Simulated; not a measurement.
MgS built on the h-MgO prototype at its r2SCAN geometry, run at 3 levels of theory. No spin polarisation and no zero-point or thermal motion; the cell was built from a prototype and may be hypothetical.

The r2SCAN input:
```yaml
crystal:
  lattice:
    - [4.2955415433, 0.0, 0.0]
    - [-2.1477707716, 3.7200480996, 0.0]
    - [0.0, 0.0, 5.285091187]
  atoms:
    - { symbol: Mg, position: [0.3333333333, 0.6666666667, 0.25] }
    - { symbol: Mg, position: [0.6666666667, 0.3333333333, 0.75] }
    - { symbol: S, position: [0.6666666667, 0.3333333333, 0.25] }
    - { symbol: S, position: [0.3333333333, 0.6666666667, 0.75] }
kpoints:
  mp_grid: { grid: [12, 12, 6] }
  band_path:
    path:
      - [0.0, 0.0, 0.0]
      - [0.5, 0.0, 0.0]
      - [0.3333333333, 0.3333333333, 0.0]
      - [0.0, 0.0, 0.5]
      - [0.5, 0.0, 0.5]
      - [0.3333333333, 0.3333333333, 0.5]
    npoints: 1
hamiltonian:
  xc: r2scan
scf:
  occupations: { method: fixed }
  n_extra_bands: 5
output:
  forces: true
  stress: true
  eigenvalues: true
```

Main results, then, where recorded, the levels near the gap in eV from the Fermi energy (columns number the bands from 0), one row a point of the path (Γ, M, K, A, L, H):
```
Crystal: 4 atoms, lattice volume = 84.454 Å³
Symmetry: 24 space group operations
Space group: P63/mmc (ITA 194)
```
```
Basis set: ecut = 500 eV, 2173 PW (Γ)
Bands: 21, of which v1, the nominal top of the filled ones, is band 16 counted from 1 (15 counted from 0)
k-points: 76 of 864
Free energy (F): -5670.960586 eV
Fermi energy:    4.366188 eV
--- Stress (GPa, compression-positive) ---
       -0.017430       0.000000       0.000000
        0.000000      -0.017430       0.000000
        0.000000       0.000000       0.039147
  P = ⅓ Tr σ = 0.0014 GPa (0.014 kbar)
```
```tsv
band_13	band_14	band_15	band_16	band_17	band_18
-0.918	-0.918	0.000	3.647	3.656	6.574
-2.536	-1.626	-0.830	3.863	5.988	6.558
-2.202	-2.202	-1.320	5.164	5.931	6.621
-1.533	-1.533	-1.533	5.203	5.203	6.503
-1.939	-0.865	-0.865	4.993	4.993	7.077
-2.757	-0.399	-0.399	6.595	6.595	6.600
```

The r2SCAN gap is direct at Γ: 3.65 eV.

Problem. Another run on the same cell gave
```
Basis set: ecut = 420 eV, 1607 PW (Γ)
Bands: 21, of which v1, the nominal top of the filled ones, is band 16 counted from 1 (15 counted from 0)
k-points: 21 of 144
hybrid outer 1: dexx = +4.975e-3 eV, tail = 4.34e-5 eV
hybrid outer 2: dexx = +1.688e-7 eV, tail = 3.70e-8 eV, Δε = 1.73e-3 eV
Free energy (F): -5659.386750 eV
Fermi energy:    3.953048 eV
--- Stress (GPa, compression-positive) ---
       -0.096088       0.000000       0.000000
        0.000000      -0.096088       0.000000
        0.000000       0.000000      -0.031944
  P = ⅓ Tr σ = -0.0747 GPa (-0.747 kbar)
```
```tsv
band_13	band_14	band_15	band_16	band_17	band_18
-0.944	-0.944	0.000	4.003	4.053	7.129
-2.721	-1.726	-0.868	4.339	6.428	7.123
-2.346	-2.346	-1.386	5.696	6.547	7.128
-1.608	-1.608	-1.608	5.690	5.690	7.066
-2.048	-0.892	-0.892	5.491	5.491	7.600
-2.905	-0.407	-0.407	7.058	7.058	7.198
```
Which level of theory and mesh gave it?

Solution. It is HSE06, judged by the exchange loop and the size of the gap (a near hybrid could fit too), on 6×6×4; the blocks that differ from the first input, but for the band path:
```yaml
kpoints:
  mp_grid: { grid: [6, 6, 4] }
hamiltonian:
  xc: hse06
```
With HSE06 the gap is 4.00 eV and direct, at Γ. The mean stress, -0.1 GPa, is small, and the program warns that its thresholds are loose for a hybrid's stress.

Problem. Another run on the same cell gave
```
Basis set: ecut = 420 eV, 1607 PW (Γ)
Bands: 21, of which v1, the nominal top of the filled ones, is band 16 counted from 1 (15 counted from 0)
k-points: 21 of 144
hybrid outer 1: dexx = +7.571e-3 eV, tail = 7.24e-5 eV
hybrid outer 2: dexx = +3.559e-7 eV, tail = 4.53e-8 eV, Δε = 2.87e-3 eV
Free energy (F): -5660.096902 eV
Fermi energy:    3.583513 eV
--- Stress (GPa, compression-positive) ---
       -0.125624       0.000000       0.000000
        0.000000      -0.125624       0.000000
        0.000000       0.000000      -0.024949
  P = ⅓ Tr σ = -0.0921 GPa (-0.921 kbar)
```
```tsv
band_13	band_14	band_15	band_16	band_17	band_18
-0.953	-0.953	0.000	4.681	4.777	7.868
-2.760	-1.753	-0.879	5.053	7.157	7.840
-2.380	-2.380	-1.409	6.404	7.263	7.880
-1.626	-1.626	-1.626	6.408	6.408	7.801
-2.075	-0.909	-0.909	6.200	6.200	8.344
-2.953	-0.414	-0.414	7.788	7.788	7.917
```
Which level of theory and mesh gave it?

Solution. It is PBE0, judged by the exchange loop and the size of the gap (a near hybrid could fit too), on 6×6×4; the blocks that differ from the first input, but for the band path:
```yaml
kpoints:
  mp_grid: { grid: [6, 6, 4] }
hamiltonian:
  xc: pbe0
```
With PBE0 the gap is 4.68 eV and direct, at Γ. The mean stress, -0.1 GPa, is small, and the program warns that its thresholds are loose for a hybrid's stress.

The hybrids run on coarser meshes, which limits their stresses and small splittings of levels.

Totals of different functionals can't be compared.

The meshes of the hybrids are coarse, so their gaps aren't converged to the digits shown.

Wall times with 4 atoms in the input: PBE band structure, 13 s; PBE relaxation, 18 s; r2SCAN single point, 21 s; r2SCAN relaxation, 22 s; HSE06 single point, 3.9 min; PBE0 single point, 4.4 min. They ran on 2 threads of Intel Xeon at 2.5 GHz (Skylake/Cascade Lake). Launch command: `dft run input.yaml --threads 2 --pin off --max-ram 2211MiB --backend cpu --events-out ev --progress --plain --runs-dir out`. Each time covers all that its run computed. The hosts were shared, so the times are rough. The program was a development build.
